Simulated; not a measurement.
Theory: DFT PBE, scalar-relativistic, plane waves, PAW. Each cell gets a short relaxation within its symmetry: 420 eV, a coarse mesh through Γ, smearing of 0.2 eV, at most 16 steps to 0.08 eV/Å and 0.8 GPa. No spin polarisation. Energies are free energies per atom, good to about 0.1 eV/atom between metallic cells, end volumes are rough, and groups of ends are read at 0.1 Å.

Two unrelaxed guesses for Zn₂Pb₃:

A.

```
CELL_PARAMETERS angstrom
-4.10394 4.10394 4.10394
4.10394 -4.10394 4.10394
4.10394 4.10394 -4.10394
ATOMIC_POSITIONS crystal
Zn 0.00000 0.00000 0.00000
Zn 0.00000 0.50000 0.50000
Zn 0.50000 0.00000 0.50000
Zn 0.50000 0.50000 0.00000
Pb 0.50000 0.75000 0.25000
Pb 0.50000 0.25000 0.75000
Pb 0.25000 0.50000 0.75000
Pb 0.75000 0.50000 0.25000
Pb 0.75000 0.25000 0.50000
Pb 0.25000 0.75000 0.50000
```

B.

```
CELL_PARAMETERS angstrom
4.73852 0.00000 0.00000
-2.36926 4.10368 0.00000
0.00000 0.00000 5.85878
ATOMIC_POSITIONS crystal
Zn 0.33333 0.66667 0.16642
Zn 0.66667 0.33333 0.83358
Pb 0.00000 0.00000 0.00000
Pb 0.33333 0.66667 0.64394
Pb 0.66667 0.33333 0.35606
```

Question: Compare their energies before and after the relaxation.

Answer: As given, B is lower by 3.59 eV/atom. Relaxed, B is lower by 0.68 eV/atom, so the order holds. A goes from Im-3m at 27.6 Å³/atom to Im-3m at 57.7 Å³/atom and gains 3.05 eV/atom. B goes from P-3m1 at 22.8 Å³/atom to P-3m1 at 27.0 Å³/atom and gains 0.14 eV/atom. The closest pair in A goes from Zn–Pb at 2.05 Å to Zn–Pb at 2.62 Å. The closest pair in B goes from Zn–Pb at 2.80 Å to Zn–Pb at 2.99 Å. At the end: counting all near atoms (those within 1.25 times the shortest distance at each site; a plus sign parts nearer from farther groups; a slash parts the counts of unlike sites), A has Zn 4/6+24, Pb 2 and B has Zn 7+1, Pb 4+7/6+6.

Spin–orbit coupling, which can matter for Pb, is left out.

Of two of the runs behind this (PBE cell relaxation; inputs of 5 to 10 atoms), the shorter took 16 s of wall time and the longer 78 s, on one thread of Intel Xeon Platinum 8375C (Ice Lake). Launch command: `dft run input.yaml --threads 1 --pin off --max-ram 2560MiB --backend cpu --events-out ev --progress --plain --runs-dir out`. The hosts were shared, so the times are rough. The program was a development build.
